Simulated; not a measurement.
## GaAuC6N6: relaxation step by step

The guess for GaAuC6N6 was made by a generator: cyanide-bridged rock-salt net of two metals, 0 guest cations a cell (Fm-3m, No. 225). Its size is a rough estimate.

```
CELL_PARAMETERS angstrom
0.00000 5.07350 5.07350
5.07350 0.00000 5.07350
5.07350 5.07350 0.00000
ATOMIC_POSITIONS crystal
Ga 0.00000 0.00000 0.00000
C 0.81315 0.18685 0.18685
C 0.18685 0.81315 0.18685
C 0.18685 0.18685 0.81315
C 0.18685 0.81315 0.81315
C 0.81315 0.18685 0.81315
C 0.81315 0.81315 0.18685
Au 0.50000 0.50000 0.50000
N 0.69784 0.30216 0.30216
N 0.30216 0.69784 0.30216
N 0.30216 0.30216 0.69784
N 0.30216 0.69784 0.69784
N 0.69784 0.30216 0.69784
N 0.69784 0.69784 0.30216
```

Theory: DFT PBE, scalar-relativistic, plane waves, PAW. Cutoff 420 eV, Gaussian smearing, Γ-centred meshes. Cell and atoms relax first on a coarse mesh and then on a converged one. In between, the cell is made exact in the group found at 0.06 Å. The steps can't lower the symmetry of their start. Collinear spin is switched on along the way, since trial moments persisted in a coarse test.

Steps on the 4×4×4 mesh (14 atoms, 9 steps). The free energy counts from the last step; the plane-wave basis is renewed at times, which shifts energy and pressure.

```csv
step,ΔF (meV/atom),V (Å³/atom),P (GPa),largest force component (eV/Å)
1,282.6,18.66,16.75,4.546
2,52.7,21.58,4.15,1.164
3,26.9,22.62,1.05,0.256
4,28.9,23.24,-1.66,1.217
5,25.3,22.92,0.28,0.057
6,25.3,23.03,0.00,0.001
7,1.9,23.03,1.22,0.016
8,0.8,23.47,0.21,0.019
9,0.0,23.47,0.21,0.020
```

The relaxed structure, after a last relaxation on the converged mesh:

```
Ga C Au N
1.0
     0.00000    5.48439    5.48439
     5.48439    0.00000    5.48439
     5.48439    5.48439    0.00000
Ga C Au N
1 6 1 6
Direct
  0.00000 0.00000 0.00000
  0.80505 0.19495 0.19495
  0.19495 0.80505 0.19495
  0.19495 0.19495 0.80505
  0.19495 0.80505 0.80505
  0.80505 0.19495 0.80505
  0.80505 0.80505 0.19495
  0.50000 0.50000 0.50000
  0.69899 0.30101 0.30101
  0.30101 0.69899 0.30101
  0.30101 0.30101 0.69899
  0.30101 0.69899 0.69899
  0.69899 0.30101 0.69899
  0.69899 0.69899 0.30101
```

The symmetry stays Fm-3m (No. 225). The volume per atom grows by 26.3 %, from 18.7 to 23.6 Å³. The shortest distance goes from 1.17 Å (C–N) to 1.16 Å (C–N). The energy falls by about 0.28 eV/atom (the start's value is from the coarse mesh). Ga has 6 C at 2.14 Å; C has 1 N at 1.16 Å and 1 Ga at 2.14 Å; Au is surrounded by 6 N at 2.18 Å; around N lie 1 C at 1.16 Å and 1 Au at 2.18 Å.

```json
{
  "Volume per atom": "23.57 Å³",
  "Density": "2.13 g/cm³",
  "Energy over the elements": "+0.788 eV/atom",
  "Gap on the 6×6×6 mesh of the 14-atom cell": "0.40 eV",
  "Net moment per atom": "0.14 μB",
  "Moment by site": "Au 0.9 μB"
}
```

Energies over the elements count from the elements' standard structures at the same level (N₂ as a molecule), with no fitted energy shifts.

The last run used collinear spin and Gaussian smearing of 0.02 eV. Spin–orbit coupling, which can matter for Au, is left out. Kohn–Sham gaps at this level usually fall short of measured ones. The reference form of C is held partly by dispersion forces, which this level lacks. The magnetic state reached may not be the lowest. A structure relaxed within its symmetry needn't be a true minimum. In all, the 3 runs took 4.2 min on 1 thread of Intel(R) Xeon(R) Platinum 8488C (Sapphire Rapids), on a shared host. Site moments count only spheres around the atoms; the net moment includes the space between them.
